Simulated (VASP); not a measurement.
# ZnSe (R3m) in VASP: further runs, part 2 of 2

VASP 6.6.1.

## 3. Single point, PBEsol (strained cell)

INCAR

```
PREC = Accurate
ENCUT = 520
EDIFF = 1E-7
ISMEAR = 0
SIGMA = 0.02
LREAL = False
LASPH = True
NELM = 100
ALGO = Normal
ISIF = 2
LWAVE = False
LCHARG = False
GGA = PS
NBANDS = 16
```

KPOINTS

```
Automatic mesh
0
Gamma
  9 9 9
```

POSCAR

```
ZnSe
1.0
    0.0469433026      2.8494584688      2.8494584688
    2.8494584688      0.0469433026      2.8494584688
    2.8494584688      2.8494584688      0.0469433026
Zn Se
1 1
Direct
    0.0013984392      0.0013984392      0.0013984392
    0.2486015608      0.2486015608      0.2486015608
```

Potentials or basis: VASP PAW PBE potentials, release 64 (Zn, Se).

The run is started by

```sh
cat potpaw_PBE.64/Zn/POTCAR potpaw_PBE.64/Se/POTCAR > POTCAR
mpirun -np 1 vasp_std > vasp.out
```

OUTCAR:

```text
PREC = Accurate
   ENCUT = 520
   EDIFF = 1E-7
   ISMEAR = 0
   LREAL = False
   LASPH = True
   NELM = 100
   ISIF = 2
   GGA = PS

 ion  position               nearest neighbor table
   1  0.001  0.001  0.001-   2 2.44   2 2.44   2 2.44   2 2.46
   2  0.249  0.249  0.249-   1 2.44   1 2.44   1 2.44   1 2.46

  LATTYP: Found a trigonal (rhomboedric) cell.
 ALAT       =     4.0300162288
 COS(alpha) =     0.5164043864

  Lattice vectors:

 A1 = (   0.0469433026,   2.8494584688,   2.8494584688)
 A2 = (   2.8494584688,   0.0469433026,   2.8494584688)
 A3 = (   2.8494584688,   2.8494584688,   0.0469433026)

Analysis of symmetry for initial positions (statically):
=====================================================================
 Subroutine PRICEL returns:
 Original cell was already a primitive cell.

 Routine SETGRP: Setting up the symmetry group for a
 trigonal (rhombohedral) supercell.

 Subroutine GETGRP returns: Found  6 space group operations
 (whereof  6 operations were pure point group operations)
 out of a pool of 12 trial point group operations.

The static configuration has the point symmetry C_3v.

Analysis of symmetry for dynamics (positions and initial velocities):
=====================================================================
 Subroutine PRICEL returns:
 Original cell was already a primitive cell.

 Routine SETGRP: Setting up the symmetry group for a
 trigonal (rhombohedral) supercell.

 Subroutine GETGRP returns: Found  6 space group operations
 (whereof  6 operations were pure point group operations)
 out of a pool of 12 trial point group operations.

The dynamic configuration has the point symmetry C_3v.

 Subroutine INISYM returns: Found  6 space group operations
 (whereof  6 operations are pure point group operations),
 and found     1 'primitive' translations

----------------------------------------------------------------------------------------

                                     Primitive cell

  volume of cell :      45.1285

  direct lattice vectors                    reciprocal lattice vectors
     0.046943303  2.849458469  2.849458469    -0.179868774  0.176953559  0.176953559
     2.849458469  0.046943303  2.849458469     0.176953559 -0.179868774  0.176953559
     2.849458469  2.849458469  0.046943303     0.176953559  0.176953559 -0.179868774

  length of vectors
     4.030016229  4.030016229  4.030016229     0.308184847  0.308184847  0.308184847

  position of ions in fractional coordinates (direct lattice)
     0.001398439  0.001398439  0.001398439
     0.248601561  0.248601561  0.248601561

  ion indices of the primitive-cell ions
   primitive index   ion index
                 1           1
                 2           2

----------------------------------------------------------------------------------------

 KPOINTS: Automatic mesh

Automatic generation of k-mesh.
 Grid dimensions read from file:
 generate k-points for:    9    9    9

 Generating k-lattice:

  Cartesian coordinates                     Fractional coordinates (reciprocal lattice)
    -0.019985419  0.019661507  0.019661507     0.111111111 -0.000000000 -0.000000000
     0.019661507 -0.019985419  0.019661507    -0.000000000  0.111111111 -0.000000000
     0.019661507  0.019661507 -0.019985419    -0.000000000 -0.000000000  0.111111111

  Length of vectors
     0.034242761  0.034242761  0.034242761

  Shift w.r.t. Gamma in fractional coordinates (k-lattice)
     0.000000000  0.000000000  0.000000000

 Subroutine IBZKPT returns following result:
 ===========================================

 Found     85 irreducible k-points:

 Following reciprocal coordinates:
            Coordinates               Weight
  0.000000  0.000000  0.000000      1.000000
  0.111111  0.000000  0.000000      6.000000
  0.222222  0.000000  0.000000      6.000000
  0.333333  0.000000 -0.000000      6.000000
  0.444444  0.000000  0.000000      6.000000
  0.111111  0.111111  0.000000      6.000000
[... 16 lines left out ...]
 -0.333333  0.333333  0.000000      6.000000
  0.444444  0.444444 -0.000000      6.000000
 [... further k-points ...]
   k-points           NKPTS =     85   k-points in BZ     NKDIM =     85   number of bands    NBANDS=     16
   number of dos      NEDOS =    301   number of ions     NIONS =      2
   total plane-waves  NPLWV =  27000
   dimension x,y,z NGX =    30 NGY =   30 NGZ =   30
   dimension x,y,z NGXF=    60 NGYF=   60 NGZF=   60
   ions per type =               1   1
   NGX,Y,Z   is equivalent  to a cutoff of  12.38, 12.38, 12.38 a.u.
   NGXF,Y,Z  is equivalent  to a cutoff of  24.75, 24.75, 24.75 a.u.
 SYSTEM =  unknown system
   PREC   = accura    normal or accurate (medium, high low for compatibility)
   ISTART =      0    job   : 0-new  1-cont  2-samecut
   ICHARG =      2    charge: 1-file 2-atom 10-const
   ISPIN  =      1    spin polarized calculation?
   LNONCOLLINEAR =      F non collinear calculations
   LSORBIT =      F    spin-orbit coupling
   LASPH  =      T    aspherical Exc in radial PAW
   ENCUT  =  520.0 eV  38.22 Ry    6.18 a.u.   7.49  7.49  7.49*2*pi/ulx,y,z
   NELM   =    100;   NELMIN=  2; NELMDL= -5     # of ELM steps
   EDIFF  = 0.1E-06   stopping-criterion for ELM
   LREAL  =      F    real-space projection
   EDIFFG = 0.1E-05   stopping-criterion for IOM
   NSW    =      0    number of steps for IOM
   IBRION =     -1    ionic relax: 0-MD 1-quasi-New 2-CG
   NFREE  =      0    steps in history (QN), initial steepest desc. (CG)
   ISIF   =      2    stress and relaxation
   ISYM   =      2    0-nonsym 1-usesym 2-fastsym
   POTIM  = 0.5000    time-step for ionic-motion
   TEBEG  =    0.0;   TEEND  =   0.0 temperature during run
   PSTRESS=    0.0 pullay stress
   NELECT =      18.0000    total number of electrons
   NUPDOWN=      -1.0000    fix difference up-down
   EMIN   =  10.00;   EMAX   =-10.00  energy-range for DOS
   EFERMI =   0.00;   METHOD = LEGACY
   ISMEAR =     0;   SIGMA  =   0.02  broadening in eV -4-tet -1-fermi 0-gaus
   EFERMI_NEDOS =   21; number of points for ismear=-14 and -15
   IALGO  =     38    algorithm
   IMIX   =      4    mixing-type and parameters
     AMIX     =   0.40;   BMIX     =  1.00
     AMIX_MAG =   1.60;   BMIX_MAG =  1.00
  volume/ion in A,a.u.               =      22.56       152.27
  Fermi-wavevector in a.u.,A,eV,Ry     =   1.205078  2.277268 19.758573  1.452214
  Thomas-Fermi vector in A             =   2.340785
   LORBIT       =      0    0 simple, 1 ext, 2 COOP (PROOUT), +10 PAW based schemes
   GGA     = PS    functional components
   LHFCALC =     F    Hartree Fock is set to
   AEXX    =    0.0000 exact exchange contribution
   IVDW    =     0    specifies the selected vdW correction
   LEPSILON=     F    determine dielectric tensor
   LRPA    =     F    only Hartree local field effects (RPA)
 non-spin polarized calculation
 Gauss-broadening in eV      SIGMA  =   0.02
  energy-cutoff  :      520.00
  volume of cell :       45.13
 maximum number of plane-waves:      1249
 NGX is ok and might be reduce to    30
   NGX = 15   NGY = 15   NGZ = 15

 number of electron      17.9999996 magnetization

 Free energy of the ion-electron system (eV)
  ---------------------------------------------------
  ext. energy  EPLUGINS =         0.00000000
  ---------------------------------------------------
  free energy    TOTEN  =        -6.76896246 eV

  energy without entropy =       -6.76896246  energy(sigma->0) =       -6.76896246

 E-fermi :   1.6970     XC(G=0):  -9.5655

 val. band max:        1.6119791525   @ k =   0.0000   0.0000   0.0000
 cond. band min:       2.7560235501   @ k =   0.0000   0.0000   0.0000
 fundamental gap:      1.1440443976
 Fermi energy:         1.6970398958

 k-point     1 :       0.0000    0.0000    0.0000
  band No.  band energies     occupation
      1     -11.7790      2.00000
      2      -5.0337      2.00000
      3      -5.0216      2.00000
      4      -5.0216      2.00000
      5      -4.6471      2.00000
      6      -4.6471      2.00000
[... 8 lines left out ...]
     15      13.0099      0.00000
     16      13.0099      0.00000
[... 419 lines left out ...]
 k-point    24 :       0.4444    0.4444   -0.0000
  band No.  band energies     occupation
      1     -10.7289      2.00000
      2      -5.0107      2.00000
      3      -4.7798      2.00000
      4      -4.7736      2.00000
      5      -4.5984      2.00000
      6      -4.5115      2.00000
[... 8 lines left out ...]
     15      15.3460      0.00000
     16      16.2329      0.00000

 [... further k-points ...]

------------------------ aborting loop because EDIFF is reached ----------------------------------------

  FORCE on cell =-STRESS in cart. coord.  units (eV):
  Direction    XX          YY          ZZ          XY          YZ          ZX
  --------------------------------------------------------------------------------------
  -------------------------------------------------------------------------------------
  Total       -0.0999140     -0.0999140     -0.0999140     -0.1865202     -0.1865202     -0.1865202
  in kB       -3.5472014     -3.5472014     -3.5472014     -6.6219434     -6.6219434     -6.6219434
  external PRESSURE =      -3.5472014 kB  Pullay stress =       0.0000000 kB

 VOLUME and BASIS-vectors are now :
 -----------------------------------------------------------------------------
  energy-cutoff  :      520.00
  volume of cell :       45.13
      direct lattice vectors                 reciprocal lattice vectors
     0.046943303  2.849458469  2.849458469    -0.179868774  0.176953559  0.176953559
     2.849458469  0.046943303  2.849458469     0.176953559 -0.179868774  0.176953559
     2.849458469  2.849458469  0.046943303     0.176953559  0.176953559 -0.179868774

 POSITION                                       TOTAL-FORCE (eV/Angst)
 -----------------------------------------------------------------------------------
      0.00804      0.00804      0.00804        -0.001196     -0.001196     -0.001196
      1.42843      1.42843      1.42843         0.001196      0.001196      0.001196
 -----------------------------------------------------------------------------------
    total drift:                               -0.000782     -0.000782     -0.000782

  FREE ENERGIE OF THE ION-ELECTRON SYSTEM (eV)
  ---------------------------------------------------
  free  energy   TOTEN  =        -6.7689624618 eV

  energy  without entropy=       -6.7689624618  energy(sigma->0) =       -6.76896246
```

Run time: 33 s. Hardware: 1 thread of Intel Xeon 6975P-C (Granite Rapids), shared host; peak memory 0.2 GiB.

Results:

```yaml
Free_energy: -6.7690 eV
Pressure: -0.4 GPa
Band_gap_on_the_k_mesh: 1.14 eV, direct
```

Forces on the atoms (eV/Å):
```
Zn  -0.001 -0.001 -0.001
Se   0.001  0.001  0.001
```

Caveat: the PAW data sets were made with another functional, which shifts forces and pressure a little.

## 4. Relaxation of the atoms, PBEsol (strained cell)

INCAR

```
SYSTEM = ZnSe
PREC = Accurate
ENCUT = 520
EDIFF = 1E-6
ISMEAR = 0
SIGMA = 0.02
LREAL = .FALSE.
LASPH = .TRUE.
NELM = 100
ALGO = Fast
ISIF = 2
LWAVE = .FALSE.
LCHARG = .FALSE.
GGA = PS
IBRION = 2
NSW = 60
EDIFFG = -0.002
```

KPOINTS

```
regular mesh
0
G
  9 9 9
  0 0 0
```

POSCAR

```
ZnSe
1.0
    0.0469433026      2.8494584688      2.8494584688
    2.8494584688      0.0469433026      2.8494584688
    2.8494584688      2.8494584688      0.0469433026
Zn Se
1 1
Direct
    0.0000000000      0.0000000000      0.0000000000
    0.2500000000      0.2500000000      0.2500000000
```

The run is started by

```sh
cat potpaw_PBE.64/Zn/POTCAR potpaw_PBE.64/Se/POTCAR > POTCAR
mpirun -np 1 vasp_std > vasp.out
```

Wall time 45 s (1 thread of Intel Xeon 6975P-C (Granite Rapids), shared host); peak memory 0.21 GiB.

The run converged. Its results:

```
Free energy               : -6.7690 eV
Energy gained by relaxing : 1.0 meV/atom
Ionic steps               : 4
Pressure after relaxing   : -0.4 GPa
Band gap on the k mesh    : 1.14 eV, direct
```

Stress tensor (GPa, compression positive):
```
-0.35 -0.67 -0.67
-0.67 -0.35 -0.67
-0.67 -0.67 -0.35
```

The path:
```tsv
step	energy change (eV)	largest force (eV/Å)	pressure (GPa)
1	0.0000	0.1423	-0.17
2	-0.0015	0.0718	-0.33
3	-0.0020	0.0070	-0.35
4	-0.0020	0.0001	-0.35
```

Final structure:
```
CELL_PARAMETERS angstrom
0.04694 2.84946 2.84946
2.84946 0.04694 2.84946
2.84946 2.84946 0.04694
ATOMIC_POSITIONS crystal
Zn 0.00137 0.00137 0.00137
Se 0.24863 0.24863 0.24863
```

Levels at points of the mesh, in eV from the valence-band top:
| k point | band 6 | band 7 | band 8 | band 9 | band 10 | band 11 | band 12 | band 13 |
| --- | --- | --- | --- | --- | --- | --- | --- | --- |
| (0.00, 0.00, 0.00) | -6.26 | -0.15 | 0.00 | 0.00 | 1.14 | 5.50 | 5.78 | 5.78 |

Caveat: the PAW data sets were made with another functional, which shifts forces and pressure a little.

## 5. Overview

| task | cell | smearing | gap on the mesh (eV) | pressure (GPa) |
| --- | --- | --- | --- | --- |
| single point | as given | gaussian 0.01 eV | 1.14 | -0.4 |
| single point | strained cell | gaussian 0.02 eV | 1.14 | -0.4 |
| relaxation of the atoms | atoms relaxed from: strained cell | gaussian 0.02 eV | 1.14 | -0.4 |

Alike in all rows: level PBEsol; potentials or basis VASP PAW PBE potentials, release 64 (Zn, Se); no spin polarisation; k mesh 9 × 9 × 9; cutoff (eV) 520.

Caveats: the PAW data sets were made with another functional, which shifts forces and pressure a little.

Absolute energies hang on the potentials; compare differences alone.
